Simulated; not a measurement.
# Rb2CaH4: the cost of one run

Method: DFT PBEsol, scalar-relativistic, plane waves, PAW.

2 further runs of the same task are left out: 2 that didn't finish.

## (1) The structure to begin with

It takes space group I4/mmm (No. 139, tetragonal). The conventional cell has a = 4.498 Å, b = 4.498 Å, c = 14.829 Å, α = 90.00°, β = 90.00°, γ = 90.00°. Rb (site symmetry 4mm) has 9 H at 2.89 to 3.18 Å as nearest neighbours. Ca (site symmetry 4/mmm) has 6 H at 2.25 to 2.30 Å as nearest neighbours. H (site symmetry 4mm) has 1 Ca at 2.30 Å and 5 Rb at 2.89 to 3.18 Å as nearest neighbours. H (site symmetry mmm) has 2 Ca at 2.25 Å and 4 Rb at 3.17 Å as nearest neighbours.

Coordinates:

```
CELL_PARAMETERS angstrom
-2.24880 2.24880 7.41470
2.24880 -2.24880 7.41470
2.24880 2.24880 -7.41470
ATOMIC_POSITIONS crystal
Rb 0.34960 0.34960 0.00000
Rb 0.65040 0.65040 0.00000
Ca 0.00000 0.00000 0.00000
H 0.15480 0.15480 0.00000
H 0.84520 0.84520 0.00000
H 0.50000 0.00000 0.50000
H 0.00000 0.50000 0.50000
```

Source of the structure: the Crystallography Open Database.

(A quick probe on a coarse mesh, which set the mesh and smearing, is not shown.)

## (3) Relaxing cell and atoms

The input, input.yaml:

```yaml
crystal:
  lattice:
    - [-2.2488, 2.2488, 7.4147]
    - [2.2488, -2.2488, 7.4147]
    - [2.2488, 2.2488, -7.4147]
  atoms:
    - { symbol: Rb, position: [0.3496, 0.3496, 0.0] }
    - { symbol: Rb, position: [0.6504, 0.6504, 0.0] }
    - { symbol: Ca, position: [0.0, 0.0, 0.0] }
    - { symbol: H, position: [0.1548, 0.1548, 0.0] }
    - { symbol: H, position: [0.8452, 0.8452, 0.0] }
    - { symbol: H, position: [0.5, 0.0, 0.5] }
    - { symbol: H, position: [0.0, 0.5, 0.5] }
basis:
  ecutwfc: 420
kpoints:
  mp_grid: { grid: [8, 8, 8] }
hamiltonian:
  xc: pbesol
scf:
  occupations: { method: gaussian, width: 0.02 }
output:
  forces: true
  stress: true
  eigenvalues: true
  write_density: true
  write_potential: true
  elf: true
  volumetric_format: npy
relax:
  adjacent_minimum: "off"
  f_tol: 0.005
  max_steps: 80
  cell: { stress_tol: 0.05 }
```

The run is started by

```
> dft run input.yaml --threads 2 --pin off --max-ram 5120MiB --backend cpu --events-out ev --progress --plain --runs-dir out
```

**Question.** How long does this run take on 2 threads of Arm Neoverse V2, shared host, and how much memory does it need?

About 29 s, with a peak of 0.52 GiB.
